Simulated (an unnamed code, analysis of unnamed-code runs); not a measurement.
# monolayer VBiO4 with V_O (site 2)

We look for the structure, spin, formation energy and gap states of neutral V_O (site 2) in monolayer VBiO4. Model: a cell of 48 host atoms with 1 O taken out.

Method: plane-wave PAW DFT, PBE; supercells relaxed in a periodic cell with vacuum, the primitive cell and the final single points with the Coulomb interaction cut along the normal, in the unnamed code.

Report form: the programs' logs are mostly left out.

### 1. Set-up

The cell holds 47 atoms: 8 V, 8 Bi and 31 O. Its edges and angles: a = 9.889 Å, b = 10.779 Å, c = 36.000 Å, α = 90.0°, β = 90.0°, γ = 88.9°. It derives from VBiO4 (VBiO4 monolayer (from C2/c)), repeated 2×2×1. Vacuum lies along c. Nearest the centre at fractional (0.576, 0.392, 0.435): V36 at 1.66 Å, Bi28 at 2.52 Å, O24 at 2.74 Å, O5 at 2.78 Å, O41 at 2.82 Å, O33 at 2.97 Å, O12 at 3.44 Å, O29 at 3.47 Å.

Structure file:

```xyz
47
Lattice="9.8879 0.1304 0.0000 0.0649 10.7786 0.0000 0.0000 0.0000 36.0000" Properties=species:S:1:pos:R:3
V     0.0000    0.0000   16.5852
V     4.9602    2.7598   19.4148
Bi    2.4720    0.0326   19.2809
Bi    2.4882    2.7273   16.7191
O     3.6808    4.5706   17.5107
O     1.2956    0.8839   17.5107
O     4.2178    3.9124   20.3580
O     0.7586    1.5421   20.3580
O     1.3118    3.5786   18.4893
O     3.6646    1.8759   18.4893
O     0.7748    4.2367   15.6420
O     4.2016    1.2178   15.6420
V     0.0324    5.3893   16.5852
V     4.9926    8.1492   19.4148
Bi    2.5044    5.4219   19.2809
Bi    2.5206    8.1166   16.7191
O     3.7132    9.9599   17.5107
O     1.3280    6.2732   17.5107
O     4.2503    9.3017   20.3580
O     0.7910    6.9314   20.3580
O     1.3443    8.9679   18.4893
O     3.6970    7.2652   18.4893
O     0.8072    9.6260   15.6420
O     4.2340    6.6071   15.6420
V     4.9439    0.0652   16.5852
V     9.9041    2.8250   19.4148
Bi    7.4159    0.0978   19.2809
Bi    7.4321    2.7924   16.7191
O     8.6247    4.6358   17.5107
O     6.2395    0.9491   17.5107
O     9.1618    3.9776   20.3580
O     5.7025    1.6073   20.3580
O     6.2558    3.6438   18.4893
O     8.6085    1.9411   18.4893
O     9.1455    1.2830   15.6420
V     4.9764    5.4545   16.5852
V     9.9365    8.2143   19.4148
Bi    7.4484    5.4871   19.2809
Bi    7.4646    8.1818   16.7191
O     8.6572   10.0251   17.5107
O     6.2720    6.3384   17.5107
O     9.1942    9.3669   20.3580
O     5.7349    6.9966   20.3580
O     6.2882    9.0331   18.4893
O     8.6409    7.3304   18.4893
O     5.7512    9.6912   15.6420
O     9.1780    6.6723   15.6420
```

The cell's shortest repeat is 9.9 Å.

### 2. The perfect sheet

One layer is cut from the bulk crystal and relaxed, atoms and in-plane cell, with the Coulomb interaction cut along the normal so that the layer doesn't feel its images.

Input file cell/input.yaml:

```yaml
crystal:
  lattice:
    - [5.0898, 0.0, 0.0]
    - [-0.035079, 5.193382, 0.0]
    - [0.0, 0.0, 28.662504]
  atoms:
    - { symbol: V, position: [0.0, 0.0, 0.4510279] }
    - { symbol: V, position: [1.0, 0.5, 0.5489721] }
    - { symbol: Bi, position: [0.5, 0.0, 0.5475438] }
    - { symbol: Bi, position: [0.5, 0.5, 0.4524562] }
    - { symbol: O, position: [0.7423, 0.8535, 0.4829414] }
    - { symbol: O, position: [0.2577, 0.1465, 0.4829414] }
    - { symbol: O, position: [0.869, 0.7394, 0.5813346] }
    - { symbol: O, position: [0.131, 0.2606, 0.5813346] }
    - { symbol: O, position: [0.2577, 0.6465, 0.5170586] }
    - { symbol: O, position: [0.7423, 0.3535, 0.5170586] }
    - { symbol: O, position: [0.131, 0.7606, 0.4186654] }
    - { symbol: O, position: [0.869, 0.2394, 0.4186654] }
  periodic: [true, true, false]
basis:
  ecutwfc: 420
  xc_grid: 2
hamiltonian:
  xc: pbe
kpoints:
  mp_grid: { grid: [7, 7, 1] }
scf:
  occupations: { method: fermi_dirac, width: 0.02 }
  max_iter: 100
relax:
  f_tol: 0.005
  max_steps: 60
  cell: {}
output:
  forces: true
checkpoint:
  write: "../cell.run"
  compress: false
  write_wavefunctions: false
  write_every: 100000
```

Run with:

```sh
$ dft run input.yaml --threads 4 --pin off --max-ram 9420MiB --backend cpu --events-out ev --progress --plain --runs-dir out
```

Wall time 4.9 min (4 threads of Arm Neoverse V2, shared host); peak memory 2.2 GiB; 19 min of CPU time.

The in-plane vectors went from 5.090 and 5.194 Å, as in the bulk, to 4.944 and 5.389 Å; the layer is 4.72 Å thick between its outer atoms.

### 3. Does the sheet stay flat and symmetric?

The defect-free supercell is relaxed from atoms displaced by 0.08 Å at random. A buckling or a charge-density wave of the sheet itself would otherwise be counted to the defect.

Input file pristine.relax/input.yaml:

```yaml
crystal:
  lattice:
    - [9.8878837298, 0.1303770055, 0.0]
    - [0.0648828088, 10.7786239431, 0.0]
    - [0.0, 0.0, 17.0]
  atoms:
    - { symbol: V, position: [0.0, 0.0, 0.4167771298] }
    - { symbol: V, position: [0.5, 0.25, 0.5832228702] }
    - { symbol: Bi, position: [0.25, 0.0, 0.5753477136] }
    - { symbol: Bi, position: [0.25, 0.25, 0.4246522864] }
[... 38 atom lines left out ...]
    - { symbol: O, position: [0.9242162339, 0.8578493129, 0.6387032102] }
    - { symbol: O, position: [0.5757837661, 0.6421506871, 0.6387032102] }
    - { symbol: O, position: [0.6305018672, 0.8304293291, 0.5287803277] }
    - { symbol: O, position: [0.8694981328, 0.6695706709, 0.5287803277] }
    - { symbol: O, position: [0.5757837661, 0.8921506871, 0.3612967898] }
    - { symbol: O, position: [0.9242162339, 0.6078493129, 0.3612967898] }
basis:
  ecutwfc: 420
  xc_grid: 2
hamiltonian:
  xc: pbe
kpoints:
  mp_grid: { grid: [1, 1, 1] }
scf:
  occupations: { method: fermi_dirac, width: 0.01 }
  max_iter: 100
output:
  forces: true
relax:
  f_tol: 0.015
  max_steps: 100
  random_displacement: { amplitude: 0.08, seed: 1404 }
```

The job ended after 56 s (4 threads; peak memory 1.8 GiB).

At the zone centre alone the symmetric supercell lies within 1 meV an atom of the primitive cell's dense mesh.

It ends 0.002 eV below the symmetric cell, so the symmetric sheet is kept as the host.

### 4. Band edges against the vacuum level

With the interaction cut along the normal, the potential far from the sheet is the zero of energy, so band edges and defect states of different cells share one scale, as long as a cell has no dipole along the normal.

Input file host/input.yaml:

```yaml
crystal:
  lattice:
    - [4.9439418649, 0.0651885027, 0.0]
    - [0.0324414044, 5.3893119716, 0.0]
    - [0.0, 0.0, 36.0]
  atoms:
    - { symbol: V, position: [0.0, 0.0, 0.4607003113] }
    - { symbol: V, position: [1.0, 0.5, 0.5392996887] }
    - { symbol: Bi, position: [0.5, 0.0, 0.5355808647] }
    - { symbol: Bi, position: [0.5, 0.5, 0.4644191353] }
    - { symbol: O, position: [0.7389962656, 0.8391413417, 0.4864092897] }
    - { symbol: O, position: [0.2610037344, 0.1608586583, 0.4864092897] }
    - { symbol: O, position: [0.8484324679, 0.7156986257, 0.5654987381] }
    - { symbol: O, position: [0.1515675321, 0.2843013743, 0.5654987381] }
    - { symbol: O, position: [0.2610037344, 0.6608586583, 0.5135907103] }
    - { symbol: O, position: [0.7389962656, 0.3391413417, 0.5135907103] }
    - { symbol: O, position: [0.1515675321, 0.7843013743, 0.4345012619] }
    - { symbol: O, position: [0.8484324679, 0.2156986257, 0.4345012619] }
  periodic: [true, true, false]
basis:
  ecutwfc: 420
  xc_grid: 2
hamiltonian:
  xc: pbe
kpoints:
  mp_grid: { grid: [2, 2, 1] }
  band_path: { path: [VBM, CBM], npoints: 1 }
scf:
  occupations: { method: fixed }
  max_iter: 100
output:
  forces: true
  eigenvalues: true
  write_potential: true
  volumetric_format: npy
```

It took 52 s on 4 threads; peak memory 1.8 GiB; 3.4 min of CPU time.

The band edges were searched for over the zone, on the density of this mesh. The valence top lies 7.42 eV and the conduction bottom 4.82 eV below the vacuum level: a gap of 2.60 eV.

### 5. Relaxing the neutral defect

Atoms start from random displacements, so no symmetry is imposed. The relaxation runs in a plain periodic cell, 19 Å high against 36 Å with the cut-off, with 14 Å between the perfect sheet and its image; that is cheaper, but a defect with a dipole feels the field of its images there. Several total moments are run in turn (0 without spin polarisation, the others held), because an open shell can settle in more than one spin state.

Input file q0_M2.relax_smeared/input.yaml:

```yaml
crystal:
  lattice:
    - [9.88788373, 0.13037701, 0.0]
    - [0.06488281, 10.77862394, 0.0]
    - [0.0, 0.0, 19.0]
  atoms:
    - { symbol: V, position: [0.0, 0.0, 0.42553743] }
    - { symbol: V, position: [0.5, 0.25, 0.57446257] }
    - { symbol: Bi, position: [0.25, 0.0, 0.56741638] }
    - { symbol: Bi, position: [0.25, 0.25, 0.43258362] }
    - { symbol: O, position: [0.36949813, 0.41957067, 0.47424918] }
    - { symbol: O, position: [0.13050187, 0.08042933, 0.47424918] }
    - { symbol: O, position: [0.42421623, 0.35784931, 0.62410287] }
    - { symbol: O, position: [0.07578377, 0.14215069, 0.62410287] }
[... 35 atom lines left out ...]
    - { symbol: O, position: [0.63050187, 0.83042933, 0.52575082] }
    - { symbol: O, position: [0.86949813, 0.66957067, 0.52575082] }
    - { symbol: O, position: [0.57578377, 0.89215069, 0.37589713] }
    - { symbol: O, position: [0.92421623, 0.60784931, 0.37589713] }
basis:
  ecutwfc: 420
  xc_grid: 2
hamiltonian:
  xc: pbe
kpoints:
  mp_grid: { grid: [1, 1, 1] }
magnetization:
  spin_polarized: true
  initial_magnetization: 2
  spin_locking: { lock_magnetization: hard }
scf:
  occupations: { method: fermi_dirac, width: 0.01 }
  max_iter: 100
output:
  forces: true
relax:
  f_tol: 0.03
  max_steps: 80
  random_displacement: { amplitude: 0.05, seed: 1355 }
```

Run time: 9.7 min. Hardware: 4 threads; peak memory 3 GiB.

In the next tables energies count from the displaced start, and moves from the positions in the input.

Step by step:

| step | energy less that of the first step (eV) | largest force component (eV/Å) |
| --- | --- | --- |
| 1 | 0.0000 | 2.5611 |
| 2 | -0.8358 | 0.9003 |
| 3 | -1.1089 | 0.6159 |
| 4 | -1.2191 | 0.3440 |
| 5 | -1.3997 | 0.5039 |
| 6 | -1.4405 | 1.3242 |
| 7 | -1.5966 | 0.2787 |
| 8 | -1.5681 | 0.4678 |
| 9 | -1.6417 | 0.2143 |
| 10 | -1.6068 | 0.4287 |
| 11 | -1.6519 | 0.1230 |
| 12 | -1.6555 | 0.0910 |
| 13 | -1.6562 | 0.0751 |
| 14 | -1.6594 | 0.0397 |
| 15 | -1.6582 | 0.1048 |
| 16 | -1.6626 | 0.0366 |
| 17 | -1.6069 | 0.3701 |
| 18 | -1.6637 | 0.0365 |
| 19 | -1.6604 | 0.1087 |
| 20 | -1.6642 | 0.0625 |
| 21 | -1.6655 | 0.0351 |
| 22 | -1.6658 | 0.0142 |

Relaxation steps 8, 10, 15, 17, 19 were tried and not accepted.

The atoms that moved most (Å, from the sites as typed, ahead of the random displacement, the mean shift of all atoms taken out):

| atom | dx | dy | dz | length |
| --- | --- | --- | --- | --- |
| V36 | -0.283 | 0.547 | 0.313 | 0.691 |
| O22 | 0.188 | -0.124 | -0.266 | 0.348 |
| O41 | 0.178 | -0.127 | -0.203 | 0.298 |
| Bi16 | -0.221 | 0.159 | -0.101 | 0.290 |
| O35 | -0.146 | 0.119 | 0.093 | 0.210 |
| O19 | -0.081 | -0.171 | -0.077 | 0.204 |
| O24 | -0.114 | 0.037 | -0.133 | 0.179 |
| O12 | 0.118 | 0.092 | -0.026 | 0.152 |

The atoms nearest to the centre after the run:

| atom | distance (Å) |
| --- | --- |
| V36 | 2.344 |
| Bi28 | 2.621 |
| O41 | 2.633 |
| O5 | 2.806 |
| O24 | 2.836 |
| O33 | 3.083 |
| O12 | 3.305 |
| O29 | 3.567 |

All neutral relaxations:

| moment (μB) | filling | outcome | structures computed | largest displacement from the input (Å) | added thickness (Å) | time |
| --- | --- | --- | --- | --- | --- | --- |
| 0 | fixed | converged | 13 | 1.41 | 0.51 | 2.1 min |
| 2 | smeared | converged | 22 | 0.69 | 0.19 | 9.7 min |

With the common shift of the atoms taken out, the largest displacement is 0.69 Å, and the sheet with its defect is 0.19 Å thicker than the perfect one.

### 6. Energies and states on the vacuum scale

Single points with the cut-off give energies without the images along the normal, and levels against the vacuum; the images in the plane remain.

The cell differs from the one that the last finished run ended in (c 19.000 → 36.000 Å).

Input file q0_M2.point.pbe/input.yaml:

```yaml
crystal:
  lattice:
    - [9.88788373, 0.13037701, 0.0]
    - [0.06488281, 10.77862394, 0.0]
    - [0.0, 0.0, 36.0]
  atoms:
    - { symbol: V, position: [-0.00501091, 0.00821715, 0.4620903] }
    - { symbol: V, position: [0.49727347, 0.2498135, 0.54029785] }
[... 2 atom lines left out ...]
    - { symbol: O, position: [0.36896144, 0.41950243, 0.48741817] }
[... 18 atom lines left out ...]
    - { symbol: O, position: [0.41274364, 0.61111321, 0.43070424] }
[... 3 atom lines left out ...]
    - { symbol: Bi, position: [0.75315419, 0.24235806, 0.46609993] }
[... 4 atom lines left out ...]
    - { symbol: O, position: [0.63207408, 0.32913696, 0.51667024] }
[... 2 atom lines left out ...]
    - { symbol: V, position: [0.47115392, 0.55085076, 0.46927061] }
[... 4 atom lines left out ...]
    - { symbol: O, position: [0.64866784, 0.5681214, 0.48066715] }
[... 5 atom lines left out ...]
    - { symbol: O, position: [0.92500524, 0.6086008, 0.43471227] }
  periodic: [true, true, false]
basis:
  ecutwfc: 420
  xc_grid: 2
hamiltonian:
  xc: pbe
kpoints:
  mp_grid: { grid: [1, 1, 1] }
magnetization:
  spin_polarized: true
  initial_magnetization: 2
  spin_locking: { lock_magnetization: hard }
scf:
  occupations: { method: fermi_dirac, width: 0.01 }
  max_iter: 100
output:
  forces: true
  eigenvalues: true
  eigenstates: { localisation: true }
  populations: true
  band_densities: [{ bands: [v1, v1] }, { bands: [c1, c1] }]
  dos: { e_range: [-4, 4], de: 0.05, method: smearing }
  write_density: true
  write_potential: true
  volumetric_format: npy
checkpoint:
  write: "../q0_M2.point.pbe.run"
  compress: false
  write_wavefunctions: false
  write_every: 100000
```

Run time: 2.1 min. Hardware: 4 threads; peak memory 5.4 GiB; 8.1 min of CPU time.

With the cut-off the largest force on the relaxed structure is 0.020 eV/Å, so the structure stays at rest.

States next to the filling edge at the first k-point, on the run's own zero (eigenstates.tsv). The participation number counts the atoms that a state is spread over, of 47; bands count from 0.

| spin | band | energy (eV) | occupation | participation | largest share on | share |
| --- | --- | --- | --- | --- | --- | --- |
| down | 198 | -7.727 | 1.00 | 25.2 | O29 | 0.07 |
| down | 199 | -7.626 | 1.00 | 30.7 | O46 | 0.07 |
| down | 200 | -7.587 | 1.00 | 22.3 | O20 | 0.11 |
| down | 201 | -7.509 | 1.00 | 18.2 | O8 | 0.11 |
| down | 202 | -7.463 | 1.00 | 13.6 | O32 | 0.15 |
| down | 203 | -7.321 | 1.00 | 19.8 | O12 | 0.11 |
| down | 204 | -4.645 | 0.00 | 12.4 | V14 | 0.19 |
| down | 205 | -4.523 | 0.00 | 17.3 | V13 | 0.12 |
| down | 206 | -4.417 | 0.00 | 9.5 | V37 | 0.23 |
| down | 207 | -4.203 | 0.00 | 11.3 | V26 | 0.19 |
| down | 208 | -4.128 | 0.00 | 16.8 | V36 | 0.14 |
| up | 200 | -7.593 | 1.00 | 21.6 | O20 | 0.11 |
| up | 201 | -7.511 | 1.00 | 17.4 | O8 | 0.12 |
| up | 202 | -7.463 | 1.00 | 13.1 | O32 | 0.16 |
| up | 203 | -7.324 | 1.00 | 18.4 | O12 | 0.12 |
| up | 204 | -5.134 | 1.00 | 2.2 | V36 | 0.67 |
| up | 205 | -4.784 | 0.99 | 9.8 | V1 | 0.28 |
| up | 206 | -4.686 | 0.01 | 10.3 | V14 | 0.23 |
| up | 207 | -4.508 | 0.00 | 11.6 | V1 | 0.23 |
| up | 208 | -4.463 | 0.00 | 13.9 | V37 | 0.16 |
| up | 209 | -4.322 | 0.00 | 6.9 | V36 | 0.35 |
| up | 210 | -4.177 | 0.00 | 10.5 | V26 | 0.23 |

Under PBE at the zone centre alone, the highest filled state is spin up, spread over 10 of 47 atoms, and the lowest empty one, 0.10 eV above it, is spin up, spread over 10 of 47 atoms.

Valence electrons by atom (Löwdin), nearest atoms first, with the excess over far atoms of the same element, which can also hold differences between inequivalent host sites (the log counts sites from 0):

| atom | distance from the centre (Å) | electrons | excess |
| --- | --- | --- | --- |
| V36 | 2.34 | 11.745 | 0.079 |
| Bi28 | 2.62 | 13.548 | 0.081 |
| O41 | 2.63 | 6.768 | 0.111 |
| O5 | 2.81 | 6.782 | 0.125 |
| O24 | 2.84 | 6.556 | -0.101 |
| O33 | 3.08 | 6.757 | 0.099 |
| O12 | 3.31 | 6.614 | -0.043 |
| O29 | 3.57 | 6.757 | 0.100 |

The largest moments in the atoms' spheres: V36 0.60, V1 0.28, V13 0.08, V25 0.08, O24 -0.05, V14 0.04 μB.

(Continued in part 2 of 2.)

[Logs are printed without paths, hosts, clocks, repeated set-up lines and the standing remarks that a program may print on its own settings, such as how far it seeks lower states.]

[Hosts, paths, dates, database ids (printed as entryN), source tags and the programs' standing remarks are cut or masked in the printed files.]

[Maps of the electrostatic potential energy from the unnamed code leave out the sawtooth potential of an applied field or a dipole correction, so their vacuum need not be flat.]
